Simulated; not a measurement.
This Ba₂Nb₂SiN₂ structure is the end of a relaxation. The cell was found from a structure generator's guess, not taken from experiment.

Computed with an electronic-structure code, DFT PBE, scalar-relativistic, plane waves, PAW. Cutoff 420 eV, Γ-centred mesh, Gaussian smearing, no spin polarisation.

```
Ba Nb Si N
1.0
     5.05665    0.00000    0.00000
     0.00000    5.05665    0.00000
     0.00000    0.00000    6.59795
Ba Nb Si N
2 2 1 2
Cartesian
  2.5283 2.5283 2.4263
  0.0000 0.0000 2.7502
  0.0000 2.5283 6.3764
  2.5283 0.0000 6.3764
  2.5283 2.5283 5.6422
  0.0000 2.5283 1.5862
  2.5283 0.0000 1.5862
```

Formation energies are uncorrected and refer to the elements' standard structures at the same level (N₂ as a molecule).

**Question.** What space group does it have?

**Answer.** P4mm (No. 99). Conventional cell: a = 5.057 Å, c = 6.598 Å. Ba on its first site is surrounded by 4 N at 2.66 Å, 2 Si at 3.22–3.38 Å, 4 Ba at 3.59 Å and 4 Nb at 3.66 Å; around Nb lie 1 N at 1.81 Å, 2 Si at 2.63 Å, 4 Nb at 3.58 Å, 2 Ba at 3.66 Å and 2 Ba at 3.90 Å; around Si lie 4 Nb at 2.63 Å and 2 Ba at 3.22–3.38 Å; N is surrounded by 1 Nb at 1.81 Å and 4 Ba at 2.66–2.78 Å; 1 more site not described.

**Question.** What is its formation energy per atom?

**Answer.** −0.41 eV/atom.

**Question.** Is it a metal?

**Answer.** Yes, bands cross the Fermi level on the 6×6×6 mesh.

The last run used a 6×6×6 mesh for its 7-atom cell and Gaussian smearing of 0.10 eV. A structure relaxed within its symmetry needn't be a true minimum. Another cell of the same search, in P-3m1, lies 176 meV/atom lower, so this cell isn't the stable form at this level.

Timing: 5 of the runs behind this (inputs of 7 atoms; 1 unconverged or failed) lasted 29 s to 4.9 min of wall time each (median 86 s), on one thread of Arm Neoverse V1. Among them: PBE single point, 29 s; PBE cell relaxation (3 runs), 54 s to 4.9 min each. Launch command: `dft run input.yaml --threads 1 --pin off --max-ram 2560MiB --backend cpu --events-out ev --progress --plain --runs-dir out`. Each time covers all that its run computed. The hosts were shared, and the program was a development build.
